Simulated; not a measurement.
# A plane-wave run on NbRh

The input, for the program (plane waves, PAW):

```yaml
crystal:
  lattice:
    - [2.874626, 0.0, 0.0]
    - [0.0, 2.874626, 0.0]
    - [0.0, 0.0, 3.759288]
  atoms:
    - { symbol: Rh, position: [0.0, 0.0, 0.0] }
    - { symbol: Nb, position: [0.5, 0.5, 0.5] }
  symmetry: { tolerance: 0.0003 }
kpoints:
  mp_grid: { grid: [12, 12, 9], shift: [0, 0, 0] }
  band_path:
    path:
      - [0.0, 0.0, 0.0]
      - [0.0, 0.5, 0.0]
      - [0.5, 0.5, 0.0]
      - [0.0, 0.0, 0.0]
      - [0.0, 0.0, 0.5]
      - [0.0, 0.5, 0.5]
      - [0.5, 0.5, 0.5]
      - [0.0, 0.0, 0.5]
    npoints: 7
magnetization:
  spin_polarized: false
scf:
  occupations: { method: fermi_dirac }
  lower_state_search: "off"
  max_iter: 200
hamiltonian:
  pseudopotentials: { kind: paw }
  xc: pbe
basis:
  ecutwfc: 420
  fft_grid_basis: typed
output:
  forces: true
  stress: true
  eigenvalues: true
  bader: true
  populations: true
  elf: true
  write_potential: true
  volumetric_format: npy
  dos:
    e_range: [-12, 8]
    de: 0.05
    projected: { site_lists: { Nb: [Nb], Rh: [Rh] } }
checkpoint:
  read: saved_state
```

The saved state is an earlier solution for the same cell, perhaps on another mesh. 

Parts of the output:

```
Pseudopotentials: kind: paw
Pseudopotential: Rh, paw, valence charge 17, recommended cutoff 420 eV (normal), Rh.paw
Pseudopotential: Nb, paw, valence charge 13, recommended cutoff 420 eV (normal), Nb.paw
Functional definition: PBE
  exchange = pbe_x(kappa = kappa, mu = beta*pi^2/3)
  correlation = pbe_c(beta = beta)
Crystal: 2 atoms, lattice volume = 31.065 Å³
Basis set: ecut = 420 eV, 617 PW (Γ), exchange–correlation on 40×40×54 points (8 copies of the dense FFT grid, shifted against one another)
Bands: 19, of which v1, the nominal top of the filled ones, is band 15 counted from 1 (14 counted from 0)
Symmetry: 16 space group operations
Space group: P4/mmm (ITA 123), of the structure as read, at distance tolerance 9.4e-4 Å
k-points: 140 of 1296
Initial density: read from a saved state, or passed on in memory by an earlier SCF of this step, an earlier step, the calling program or the single point that the run made first
Functional: x = pbe(κ = 0.804, μ = 0.2195), c = pbe(β = 0.0667)
SCF iter   1: F=—  Δρ=4.51e-3  dr2=1.20e-2
SCF iter   2: F=—  Δρ=1.62e-3  dr2=1.30e-3
SCF iter   3: F=—  Δρ=3.09e-4  dr2=2.34e-5
SCF iter   4: F=—  Δρ=7.08e-5  dr2=6.55e-7
SCF iter   5: F=-10956.0222 eV  Δρ=1.11e-5  dr2=2.34e-8
SCF iter   6: F=-10956.0222 eV  Δρ=3.30e-6  dr2=1.25e-9
Free energy (F): -10956.0222 eV
Harris-Foulkes:  -10956.0222 eV  (|F-HF|=3.33e-10)
Internal energy: -10955.9658 eV  (E = F + TS)
E sigma→0 (E₀):  -10955.9940 eV
Entropy (-TS):   -0.0564 eV (-28.205 meV/atom)
Fermi energy:    20.5353 eV
--- Stress (GPa, compression-positive) ---
        3.6117       0.0000       0.0000
        0.0000       3.6117       0.0000
        0.0000       0.0000       9.8255
  P = ⅓ Tr σ = 5.6830 GPa (56.830 kbar)
--- Löwdin populations: 2 sites ---
  site symbol       q [e]
     0     Rh     16.8929
     1     Nb     12.9450
  spilling = 0.0054 (of n_electrons = 30.0000)
--- Bader charges: 2 sites ---
  site symbol  charge [e]  shift [e]
     0     Rh     -0.9830     0.0003
     1     Nb      0.9830     0.0003
```

Origin: a known structure type with other elements, at an estimated volume, so it need not be a known compound.

The run behind this (2 atoms in its input) took 11 s on one thread (processor not recorded). The program was a development build.
